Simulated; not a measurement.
CGeClCl as a chair-type functionalised monolayer, relaxed with r2SCAN. The sheet's in-plane cell has a = 3.371 Å, b = 3.371 Å (γ = 120.0°), and its outermost atoms lie 4.53 Å apart along the normal. Around C lie 1 Cl at 1.81 Å and 3 Ge at 2.03 Å; around Ge lie 3 C at 2.03 Å and 1 Cl at 2.13 Å; around Cl lie 1 C at 1.81 Å; around Cl lie 1 Ge at 2.13 Å.

The axes x, y and z are those of this cell:
```yaml
crystal:
  lattice:
    - [3.37072, 0.00000, 0.00000]
    - [-1.68536, 2.91913, 0.00000]
    - [0.00000, 0.00000, 32.75747]
  atoms:
    - { symbol: C, position: [0.33333, 0.66667, 0.31377] }
    - { symbol: Ge, position: [0.66667, 0.33333, 0.29563] }
    - { symbol: Cl, position: [0.33333, 0.66667, 0.36902] }
    - { symbol: Cl, position: [0.66667, 0.33333, 0.23073] }
```
Periodic in the plane only; c spans the vacuum.

Unstrained: PBE gives a direct gap of 1.740 eV at Γ. The r2SCAN gap is direct at Γ: 2.046 eV. With HSE06 the gap is 2.897 eV and direct, at Γ. Meshes: PBE 12×12×1, r2SCAN 12×12×1, HSE06 6×6×1. Strains are changes of length per length, and xy shears are angles. After each strain the atoms were relaxed again with r2SCAN within the symmetry that the strain leaves, so tilts or polar shifts that break it weren't tested; points keep the names that they have in the unstrained zone. The calculation is spin-unpolarised, and the structure need not be a phase that has been made.

Problem. Apply uniaxial +1.0 % along y, other directions held. How far does the gap move, against the unstrained cell?

Solution. PBE: the gap goes from 1.740 to 1.618 eV (-0.122 eV). r2SCAN: the gap goes from 2.046 to 1.914 eV (-0.132 eV). HSE06: the gap goes from 2.897 to 2.763 eV (-0.134 eV). The r2SCAN energy rises by 0.9 meV an atom.

Problem. Estimate what in-plane biaxial +1.5 % does to the gap.

Solution. PBE: the gap goes from 1.740 to 1.454 eV (-0.286 eV). r2SCAN: the gap goes from 2.046 to 1.736 eV (-0.310 eV). HSE06: the gap goes from 2.897 to 2.575 eV (-0.322 eV). The r2SCAN energy rises by 4.8 meV an atom.

Problem. Apply in-plane biaxial -3.0 %. How far does the gap move, against the unstrained cell?

Solution. PBE: the gap goes from 1.740 to 2.286 eV (+0.546 eV). r2SCAN: the gap goes from 2.046 to 2.673 eV (+0.627 eV). HSE06: the gap goes from 2.897 to 3.475 eV (+0.578 eV). The r2SCAN energy rises by 22.2 meV an atom.

Problem. Estimate what xy shear, engineering strain (angle) -5.0 % does to the gap.

Solution. PBE: the gap goes from 1.740 to 1.561 eV (-0.179 eV). r2SCAN: the gap goes from 2.046 to 1.854 eV (-0.192 eV). HSE06: the gap goes from 2.897 to 2.707 eV (-0.190 eV). The r2SCAN energy rises by 9.3 meV an atom.

Spin-orbit coupling is left out.

The meshes of the hybrids are coarse, so their gaps aren't converged to the digits shown.

For some runs the program warns that the potential is rough where the density is thin, which bears on empty states near the vacuum.

Wall time of the runs with 4 atoms in the input: PBE single point (5 runs), 5 to 20 s each; r2SCAN single point (5 runs), 11 to 40 s each; HSE06 single point (5 runs), 80 s to 5.9 min each. They ran on 4 threads of Arm Neoverse V2. Launch command: `dft run input.yaml --threads 4 --pin off --max-ram 5529MiB --backend cpu --events-out ev --progress --plain --runs-dir out`. The times give a sense of scale, and aren't a controlled comparison. The hosts were shared, so the times are rough. The program was a development build.
